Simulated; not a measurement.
# LuBi: the crystal squeezed far

One table from this session's results is given with a row withheld; the runs are named, their logs left out.

Program: an electronic-structure code. Level of theory: DFT PBE, with the methods named in each step. These are calculated values, not measurements.

1 further run of the same task is left out (it didn't finish). Runs told in other sessions of the task aren't counted.

## The system as given

Symmetry: Fm-3m, No. 225, cubic system. Conventional cell: a = 6.214 Å, b = 6.214 Å, c = 6.214 Å, α = 90.00°, β = 90.00°, γ = 90.00°. Lu (site symmetry m-3m) is surrounded by 6 Bi at 3.11 Å. Bi (site symmetry m-3m) is surrounded by 6 Lu at 3.11 Å.

As a file:

```cif
data_structure
_symmetry_space_group_name_H-M 'P 1'
_symmetry_Int_Tables_number 1
_cell_length_a 4.3943
_cell_length_b 4.3943
_cell_length_c 4.3943
_cell_angle_alpha 60.000
_cell_angle_beta 60.000
_cell_angle_gamma 60.000
_cell_volume 60.00
loop_
_atom_site_label
_atom_site_type_symbol
_atom_site_fract_x
_atom_site_fract_y
_atom_site_fract_z
_atom_site_occupancy
Lu1 Lu 0.00000 0.00000 0.00000 1
Bi1 Bi 0.50000 0.50000 0.50000 1
```

Whether this phase is the stable one at these pressures isn't tested.

Atoms are numbered in the order of the input: Lu1, Bi2.

Set-up of the first run:

input.yaml

```yaml
crystal:
  lattice:
    - [0.0, 3.107232506, 3.107232506]
    - [3.107232506, 0.0, 3.107232506]
    - [3.107232506, 3.107232506, 0.0]
  atoms:
    - { symbol: Lu, position: [0.0, 0.0, 0.0] }
    - { symbol: Bi, position: [0.5, 0.5, 0.5] }
kpoints:
  mp_grid: { grid: [11, 11, 11] }
scf:
  occupations: { method: fermi_dirac, width: 0.1 }
hamiltonian:
  xc: pbe
  pseudopotentials: { kind: paw }
output:
  forces: true
  stress: true
  write_density: true
  write_potential: true
  elf: true
  volumetric_format: npy
relax:
  f_tol: 0.005
  max_steps: 40
  cell: {}
```

Launch:

```
dft run input.yaml --threads 1 --pin off --max-ram 2048MiB --backend cpu --events-out ev --progress --plain --runs-dir out
```

Among the steps run: Cell relaxed at zero pressure, PAW; Volume scaled by 1, PAW; Volume scaled by 0.92, PAW; Volume scaled by 0.92, PAW (level accurate); Volume scaled by 0.84, PAW; Volume scaled by 0.84, PAW (cutoff 800 eV); Volume scaled by 0.76, PAW; Volume scaled by 0.76, PAW (cutoff 1000 eV); Volume scaled by 0.68, PAW; Volume scaled by 0.6, PAW; Volume scaled by 0.52, PAW; Volume scaled by 0.45, PAW.

One table of the session follows, with a row left open; its other results are not shown here.

```
              method  volume over the first  volume (Å³/atom)  pressure (GPa)
                 PAW                      1            30.305            0.00
                 PAW                   0.92            27.881            5.46
                 PAW                   0.84            25.456           13.81
                 PAW                   0.76            23.032           26.78
                 PAW                   0.68            20.607           47.47
                 PAW                    0.6                 ?               ?
                 PAW                   0.52            15.759          141.17
                 PAW                   0.45            13.637          234.41
PAW (cutoff 1000 eV)                   0.76            23.032           26.76
 PAW (cutoff 800 eV)                   0.84            25.456           13.80
PAW (level accurate)                   0.92            27.881            5.52
```

Estimate the missing values for PAW, 0.6.

**Answer.** volume (Å³/atom): 18.183; pressure (GPa): 81.66. In the column «volume (Å³/atom)» it lies between PAW, 0.52 (15.759) and PAW, 0.68 (20.607).

Time and hardware: 12 timed runs behind this (inputs of 2 atoms) took 4.8 to 28 s of wall time each (median 6.7 s), on one thread of Arm Neoverse V1. The hosts were shared, and the program was a development build.
